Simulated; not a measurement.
## Structure search for LiTbBr3

These are results of an electronic-structure code, DFT PBE, scalar-relativistic, plane waves, PAW, and for the lanthanide a 4f-in-core norm-conserving potential, not measurements. All cells share a 690 eV cutoff and Γ-centred k meshes spaced at most about 0.3 Å⁻¹ (about 0.25 or finer for metals, 2π included). No spin polarisation.

The zero of energy is the elements' standard structures at the same level; no fitted shifts are applied. The references include crystalline Br.

All energies are static (0 K, no zero-point motion). Larger cells and other orderings weren't all tried, so the list isn't exhaustive. In P4mm, Pm-3m, P6/mmm at 44.7 Å³/atom, P6/mmm at 37.8 Å³/atom an odd number of valence electrons (the lanthanide is held trivalent, its 4f shell in the core) allows no gap without spin; another valence of the lanthanide, a larger cell or a magnetic state could open one. The reference form of Br is held partly by dispersion forces, which this level lacks.

Invented guesses were relaxed alike, and ends that match in structure were merged. ΔE counts from the first row. Coordination counts Br atoms around Li and Tb (those within 1.25 times the shortest such distance or 1.15 times the sum of covalent radii, 1.27 where that leaves under three; the shortest distance is added where it exceeds 1.18 times the sum of covalent radii). The ends were matched against large subsets of the Crystallography Open Database and the Materials Project, so a missing match doesn't prove that a structure is unreported.

```
#         reached from               type and space group  atoms  Å³/atom                       coordination  ΔE (meV/atom)  gap on mesh (eV)  in databases
1   KCrCl3 type (P4mm)                      P4mm (No. 99)      5     28.7                         Li 6, Tb 4              0              0.00      no match
2  Na3ClO type (Pm-3m)  cubic perovskite, Pm-3m (No. 221)      5     24.6                        Li 6, Tb 12            174              0.00      no match
3          random cell                   P6/mmm (No. 191)      5     44.7             Li 12 from 4.5 Å, Tb 6            808              0.00      no match
4          random cell                   P6/mmm (No. 191)      5     37.8  Li 6 from 3.2 Å, Tb 12 from 4.2 Å           1447              0.00      no match
```

The lowest: Space group P4mm (No. 99), tetragonal, a = 5.217 Å, c = 5.264 Å. Around Li lie 6 Br at 2.52–2.75 Å; Tb is surrounded by 4 Br at 2.90 Å; around Br on a site of symmetry 2mm lie 2 Li at 2.62 Å and 2 Tb at 2.90 Å; around Br on a site of symmetry 4mm lie 1 Li at 2.52 Å and 1 Li at 2.75 Å. Its energy over the elements is −1.25 eV/atom. It lies below the elements, which doesn't yet make it stable against other compounds or structures. An observed structure of this formula, if there is one, may be missing.

```
Li Tb Br
1.0
     5.21669    0.00000    0.00000
     0.00000    5.21669    0.00000
     0.00000    0.00000    5.26450
Li Tb Br
1 1 3
Direct
  0.50000 0.50000 0.46882
  0.00000 0.00000 0.18018
  0.50000 0.00000 0.42089
  0.50000 0.50000 0.94683
  0.00000 0.50000 0.42089
```

The second: Space group Pm-3m (No. 221), cubic, a = 4.976 Å. Around Li lie 6 Br at 2.49 Å; Tb has 12 Br at 3.52 Å; Br has 2 Li at 2.49 Å, 4 Tb at 3.52 Å and 8 Br at 3.52 Å. Counting Br atoms around Li and Tb, the first has Li 6, Tb 4 and the second has Li 6, Tb 12. Cells relaxed within their symmetry can be saddle points. Some types were kept out of the candidates beforehand, so the set may lack a known form.

The lanthanide is trivalent by construction, without f bands, f moments or other valences. The reference runs of the other elements, and any phases without the lanthanide, used 420 eV, which shifts energies against them by under 10 meV/atom. The lanthanide's reference is the lowest of its hcp, dhcp and fcc cells.
